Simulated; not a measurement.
ZnSe as a honeycomb monolayer, relaxed with r2SCAN, was run in a plane-wave code under altered settings. All numbers are computed, without spin polarisation but where a row says otherwise.

```yaml
crystal:
  lattice:
    - [4.05428, 0.00000, 0.00000]
    - [-2.02714, 3.51111, 0.00000]
    - [0.00000, 0.00000, 24.60000]
  atoms:
    - { symbol: Zn, position: [0.33333, 0.66667, 0.33328] }
    - { symbol: Se, position: [0.66667, 0.33333, 0.33339] }
```
Two periodic directions, a and b.

The base run's other keys:
```yaml
crystal:
  periodic: [true, true, false]
kpoints:
  mp_grid: { grid: [6, 6, 1] }
hamiltonian:
  xc: r2scan
scf:
  occupations: { method: fixed }
  n_extra_bands: 4
```

It takes 7 iterations with 8963 plane waves at 500 eV and 7 k points, and leaves a mean stress of 0.00 N/m. The gap over this mesh is 2.460 eV. It ran on 4 threads of Arm Neoverse N1, with other jobs on the host.

Outcomes, with energy and stress as changes against the base:
```tsv
setting	outcome	ΔF (meV/atom)	Δ mean stress (N/m)	gap on the mesh (eV)	iterations	wall time
kpoints.mp_grid.grid: [2, 2, 1]	converged	+469	+1.56	2.381	8	5.1 s
scf.occupations: fermi_dirac 0.05	converged	0.0	0.00	2.460	7	7.8 s
basis.ecutwfc: 900	converged	-0.6	0.00	2.461	7	19 s
scf.mixing.ndim: 2	converged	0.0	0.00	2.460	10	9.2 s
basis.xc_grid: 1	converged, warned	-1.3	+0.02	2.455	7	5.2 s
scf.convergence.dr2_threshold: 0.0001	converged, warned	0.0	0.0	2.460	6	8.2 s
scf.occupations: gaussian 0.05	converged	0.0	0.00	2.460	7	7.8 s
kpoints.mp_grid.shift: [0.5, 0.5, 0.5]	converged, warned	-2.8	0.00	3.054	7	13 s
hamiltonian.pseudopotentials: nc (cutoff then 1306 eV)	converged	–	+0.02	2.477	9	38 s
scf.occupations: cold 0.5	converged	0.0	0.00	2.460	10	11 s
basis.ecutwfc: 750	converged	-0.5	0.00	2.461	8	17 s
scf.convergence.dr2_threshold: 1.0	converged, warned	0.0	0.0	2.460	6	9.2 s
```
A dash marks a value that wasn't obtained or can't be compared. Stress is positive in compression. Its mean hides that meshes of lower symmetry stress the axes unequally. The base took 7.9 s.

- kpoints.mp_grid.grid: [2, 2, 1]. The free energy moves by +469 meV an atom, the mean stress by +1.56 N/m and the gap on the mesh by -0.079 eV (to 2.381). The mesh is too coarse.
- basis.xc_grid: 1. The free energy moves by -1.3 meV an atom, the mean stress by +0.02 N/m and the gap on the mesh by -0.005 eV (to 2.455). The result is sensitive to this setting. Warned: net force over tolerance.
- scf.convergence.dr2_threshold: 0.0001. It converges in 6 iterations against the base's 7. Even so loose a threshold leaves the results unchanged here, which can't be counted on. Warned: force scf threshold loose, stress scf threshold loose.
- kpoints.mp_grid.shift: [0.5, 0.5, 0.5]. The free energy moves by -2.8 meV an atom, the mean stress by 0.00 N/m and the gap on the mesh by +0.593 eV (to 3.054). The mesh breaks the crystal's symmetry, so the stress, and any force that symmetry no longer fixes, lose it too. The gap changes mostly because other points are sampled; a mesh that misses a band edge overestimates it. Warned: symmetry narrowed by mesh.
- hamiltonian.pseudopotentials: nc. Another set of potentials replaces the default one; the cutoff becomes 1306 eV and the cell holds 36 electrons (base 28). The mean stress moves by +0.02 N/m and the gap on the mesh by +0.016 eV (to 2.477). Totals and absolute levels hang on the potentials; gap and stress can be compared.
- scf.convergence.dr2_threshold: 1.0. It converges in 6 iterations against the base's 7. Even so loose a threshold leaves the results unchanged here, which can't be counted on. Warned: force scf threshold loose, stress scf threshold loose.

Within 1 meV an atom, 0.1 N/m and 0.005 eV of the base stay: scf.occupations: fermi_dirac 0.05; basis.ecutwfc: 900; scf.mixing.ndim: 2; scf.convergence.dr2_threshold: 0.0001; scf.occupations: gaussian 0.05; scf.occupations: cold 0.5; basis.ecutwfc: 750; scf.convergence.dr2_threshold: 1.0.

Spin-orbit coupling is left out.
